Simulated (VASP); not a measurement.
# Ge: surface energy

Ge, slab, 6 atoms in the cell. R2SCAN; PAW potentials Ge_d (PBE set).

Crystal: Ge, Fd-3m; Vacuum (Å): 12; k-point spacing in the plane (1/Å): 0.35; Face: (1 1 1); Atomic planes: 6; Free planes on each face: 1; Starting cell: bulk cell relaxed first with the same functional.

## Input

INCAR.step1:
```
SYSTEM = Ge
PREC = Accurate
ENCUT = 400
EDIFF = 1E-6
ISMEAR = 0
SIGMA = 0.05
LREAL = .FALSE.
LASPH = .TRUE.
ALGO = Normal
NELM = 120
LWAVE = .FALSE.
LCHARG = .FALSE.
METAGGA = R2SCAN
LMIXTAU = .TRUE.
KPAR = 4
```

INCAR.step3, as INCAR.step1 but for:
```
+ LVHAR = .TRUE.
+ LVACPOTAV = .TRUE.
+ LDIPOL = .TRUE.
+ IDIPOL = 3
+ DIPOL = 0.5 0.5 0.5
+ IBRION = 2
+ NSW = 80
+ EDIFFG = -0.02
+ ISIF = 2
```

KPOINTS.step1:
```
Automatic mesh
0
Gamma
  6 6 16
  0 0 0
```

KPOINTS.step2:
```
Automatic mesh
0
Gamma
  6 6 1
  0 0 0
```

POSCAR.step1:
```
Ge
1.0
    4.0087901621      0.0000000000      0.0000000000
   -2.0043950811      3.4717141188      0.0000000000
    2.0043950811      1.1572380396      3.2731634610
Ge
2
Direct
    0.5000000000      0.7500000000      0.7500000000
    0.0000000000      0.0000000000      0.0000000000
```

POSCAR.step2:
```
Ge
1.0
    4.0087901621      0.0000000000      0.0000000000
   -2.0043950811      3.4717141188      0.0000000000
    0.0000000000      0.0000000000     19.3646177857
Ge
6
Direct
    0.7500000000      0.8750000000      0.3098434509
    0.4166666667      0.2083333333      0.3521004618
    0.4166666667      0.2083333333      0.4788714946
    0.0833333334      0.5416666667      0.5211285054
    0.0833333334      0.5416666667      0.6478995382
    0.7500000001      0.8750000000      0.6901565491
```

POSCAR.step3:
```
Ge
1.0
    4.0087901621      0.0000000000      0.0000000000
   -2.0043950811      3.4717141188      0.0000000000
    0.0000000000      0.0000000000     19.3646177857
Ge
6
Selective dynamics
Direct
    0.7500000000      0.8750000000      0.3098434509  T T T
    0.4166666667      0.2083333333      0.3521004618  F F F
    0.4166666667      0.2083333333      0.4788714946  F F F
    0.0833333334      0.5416666667      0.5211285054  F F F
    0.0833333334      0.5416666667      0.6478995382  F F F
    0.7500000001      0.8750000000      0.6901565491  T T T
```

Commands (each step's output is kept before the next begins):
```
cat potpaw_PBE.64/Ge_d/POTCAR > POTCAR
cp INCAR.step1 INCAR
cp KPOINTS.step1 KPOINTS
cp POSCAR.step1 POSCAR
mpirun -np 4 vasp_std > vasp.out
rm WAVECAR CHG
cp KPOINTS.step2 KPOINTS
cp POSCAR.step2 POSCAR
mpirun -np 4 vasp_std > vasp.out
rm WAVECAR CHG
cp INCAR.step3 INCAR
cp POSCAR.step3 POSCAR
mpirun -np 4 vasp_std > vasp.out
```

## Result

- Surface energy (J/m²): 1.22
- Surface energy, atoms not relaxed (J/m²): 1.22
- Work function, upper and lower face (eV): 4.77, 4.77

Work function: 4.77 eV on both faces.

Spacings from the top against the bulk: -2.8 %, +0.0 %, +0.0 %.

Limits: The face is cut as in the bulk; no reconstruction is tried; band edges are those on the mesh, and even and odd meshes hold different points.

VASP 6.6.1 took 2295 s on 4 cores (AMD EPYC 7R43 (Zen 3)), a shared host.
